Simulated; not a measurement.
The calculation used DFT PBE, scalar-relativistic, plane waves, PAW. Settings: cutoff 420 eV, Γ-centred meshes spaced at most about 0.3 Å⁻¹, and about 0.25 Å⁻¹ or finer for metals (2π included), Gaussian smearing. No spin polarisation.

These are static total energies at zero pressure.

Question: Order these relaxed structures of Zr₂ScF₃ by energy, lowest first, with the energy over the lowest of them.
1.

```
Zr Sc F
1.0
     5.58078    0.00000    0.00000
    -2.79039    4.83309    0.00000
     0.00000    0.00000    8.05974
Zr Sc F
4 2 6
Direct
  0.00000 0.00000 0.19788
  0.34377 0.00000 0.48852
  0.00000 0.34377 0.48852
  0.65623 0.65623 0.48852
  0.66667 0.33333 0.16722
  0.33333 0.66667 0.16722
  0.00000 0.34096 0.02128
  0.34096 0.00000 0.02128
  0.65904 0.65904 0.02128
  0.00000 0.68075 0.65276
  0.68075 0.00000 0.65276
  0.31925 0.31925 0.65276
```

2.

```
Zr Sc F
1.0
    -1.55790    1.55790   10.29494
     1.55790   -1.55790   10.29494
     1.55790    1.55790  -10.29494
Zr Sc F
2 1 3
Direct
  0.30106 0.30106 0.00000
  0.69894 0.69894 0.00000
  0.00000 0.00000 0.00000
  0.50000 0.50000 0.00000
  0.90326 0.90326 0.00000
  0.09674 0.09674 0.00000
```

Answer: 1 (0 meV/atom), 2 (213 meV/atom). Forms: cell 1 P31m; cell 2 I4/mmm. Counting F atoms around Sc and Zr (those within 1.25 times the shortest such distance or 1.15 times the sum of covalent radii; a plus sign parts nearer from farther groups; the shortest distance is added where it is long for a bond): cell 1 has Zr 3, Sc 3; cell 2 has Zr 4 from 3.0 Å, Sc 2+4. Both come from invented guesses.

No dispersion correction is applied, so the spacing and binding between layers, chains or molecules are poorly described (P31m), and this can change margins and order among such cells. Cells relaxed within their symmetry can be saddle points. Some structure types and database cells were kept out of the candidates from the start, so a known form may be missing.
